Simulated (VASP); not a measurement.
Write the native input for VASP 6.6.1 that does the following.

* Task: relaxation of the atoms
* Functional: PBE
* Dispersion: D3(BJ)
* Potentials or basis: VASP PAW PBE potentials, release 64 (V_sv, N)
* Cutoff: 520 eV
* k mesh: 11 × 11 × 1
* Occupations: methfessel-paxton, width 0.1 eV
* Spin: no spin polarisation
* Dipole correction: yes
* Atoms held fixed (from 0): [0, 4]
* Further INCAR settings: ALGO = Normal; EDIFF = 1e-07; IBRION = 2; EDIFFG = -0.02; NSW = 90

The structure of VN lies in POSCAR:

```
VN
1.0
    2.8857310900      0.0000000000      0.0000000000
    0.0000000000      2.8857310900      0.0000000000
    0.0000000000      0.0000000000     25.8881743900
V N
4 4
Selective dynamics
Direct
    0.0000000000      0.0000000000      0.3817691800  F F F
    0.5000000000      0.5000000000      0.4605897300  T T T
    0.0000000000      0.0000000000      0.5394102700  T T T
    0.5000000000      0.5000000000      0.6182308200  T T T
    0.5000000000      0.5000000000      0.3817691800  F F F
    0.0000000000      0.0000000000      0.4605897300  T T T
    0.5000000000      0.5000000000      0.5394102700  T T T
    0.0000000000      0.0000000000      0.6182308200  T T T
```

The cell was built by a generator and needn't be a form met in nature.

The input as run:

INCAR

```
SYSTEM = VN
  PREC = Accurate
  ENCUT = 520
  EDIFF = 1E-7
  ISMEAR = 1
  SIGMA = 0.1
  LREAL = .False.
  LASPH = .True.
  NELM = 120
  ALGO = Normal
  ISIF = 2
  LWAVE = .False.
  LCHARG = .False.
  LDIPOL = .True.
  IDIPOL = 3
  DIPOL = 0.5 0.5 0.500
  GGA = PE
  IVDW = 12
  IBRION = 2
  NSW = 90
  EDIFFG = -0.02
  KPAR = 2
```

KPOINTS

```
regular mesh
0
Gamma
  11 11 1
  0 0 0
```

Potentials or basis: VASP PAW PBE potentials, release 64 (V_sv, N).

The run is started by

```sh
$ cat potpaw_PBE.64/V_sv/POTCAR potpaw_PBE.64/N/POTCAR > POTCAR
$ mpirun -np 2 vasp_std > vasp.out
```

Results of the run:

```json
{"Energy gained by relaxing": "45.8 meV/atom", "Ionic steps": "14", "Band gap on the k mesh": "none (metal or under the smearing width)", "Dispersion energy per atom": "-0.347 eV"}
```

Caveat: the run has no spin polarisation.

Run time: 18 min on 2 MPI ranks on Intel(R) Xeon(R) Platinum 8375C CPU @ 2.90GHz (Ice Lake) (shared host), peak memory 0.43 GiB a rank.
